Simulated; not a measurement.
# LaPb3 (AuCu3 type): zero-pressure volume and bulk modulus with r²SCAN + rVV10

An exercise on one series of results from a longer session: the logs are not shown, and one member is left open.

Program: an electronic-structure code. Level of theory: DFT r²SCAN + rVV10, scalar-relativistic, plane waves, PAW. These are calculated values, not measurements.

1 further run of the same task is left out (set aside as unsound or not needed).

### The structure to begin with

The structure is cubic, space group Pm-3m (No. 221). The conventional cell has a = 4.906 Å, b = 4.906 Å, c = 4.906 Å, α = 90.00°, β = 90.00°, γ = 90.00°. La (site symmetry m-3m) has 12 Pb at 3.47 Å as nearest neighbours. Around Pb (site symmetry 4/mmm) lie 4 La at 3.47 Å and 8 Pb at 3.47 Å.

Structure file:

```
La Pb
1.0
     4.90600    0.00000    0.00000
     0.00000    4.90600    0.00000
     0.00000    0.00000    4.90600
La Pb
1 3
Cartesian
  0.0000 0.0000 0.0000
  0.0000 2.4530 2.4530
  2.4530 2.4530 0.0000
  2.4530 0.0000 2.4530
```

An earlier run on this cell at PBE gave 2.26 GPa at 29.520 Å³/atom (6×6×6 mesh), metallic.

The first run:

Input file input.yaml:

```yaml
crystal:
  lattice:
    - [4.9059984847, 0.0, 0.0]
    - [0.0, 4.9059984847, 0.0]
    - [0.0, 0.0, 4.9059984847]
  atoms:
    - { symbol: La, position: [0.0, 0.0, 0.0] }
    - { symbol: Pb, position: [0.0, 0.5, 0.5] }
    - { symbol: Pb, position: [0.5, 0.5, 0.0] }
    - { symbol: Pb, position: [0.5, 0.0, 0.5] }
basis:
  ecutwfc: 500
  ecutrho_ratio: 4
kpoints:
  mp_grid: { grid: [6, 6, 6] }
hamiltonian:
  xc: r2scan
  dispersion: rvv10
scf:
  occupations: { method: gaussian, width: 0.05 }
output:
  forces: true
  stress: true
  eigenvalues: true
```

Started as:

```sh
> dft run input.yaml --threads 4 --pin off --max-ram 6144MiB --backend cpu --events-out ev --progress --plain --runs-dir out
```

Steps of the session up to this table: At the given cell; Stepping to 29.638 Å³/atom; Volume × 0.98 of the new zero; Volume × 1.02 of the new zero; Volume × 0.96 of the new zero; Volume × 1.04 of the new zero.

One table of the session follows, with a row left open; its other results are not shown here.

It belongs to the step «Energy and pressure against volume». 

| volume (Å³/atom) | energy (meV/atom) | pressure (GPa) |
| --- | --- | --- |
| 28.453 | 9.10 | 2.53 |
| 29.046 | ? | ? |
| 29.638 | 0.00 | 0.02 |
| 30.231 | 1.95 | -1.05 |
| 30.824 | 7.64 | -2.00 |

Q: Estimate the row for volume (Å³/atom) = 29.046 from the others.

Worked estimate for «energy (meV/atom)». A straight line through the neighbours (28.453, 9.10) and (29.638, 0.00) gives 9.10 + (0.00 − 9.10) × (29.046 − 28.453) / (29.638 − 28.453) = 4.55; a parabola fitted to 3 rows on both sides gives 2.38.

As computed: energy (meV/atom): 2.21; pressure (GPa): 1.21. In «energy (meV/atom)» the line misses by +2.34 and the parabola by +0.17.

Run times: 7 of the runs behind this (inputs of 4 atoms) needed 1.4 to 5.8 s of wall time each (median 5 s), on 4 threads of Arm Neoverse V1. Among them: PBE single point, 1.4 s. The hosts were shared with other jobs. The program was a development build.
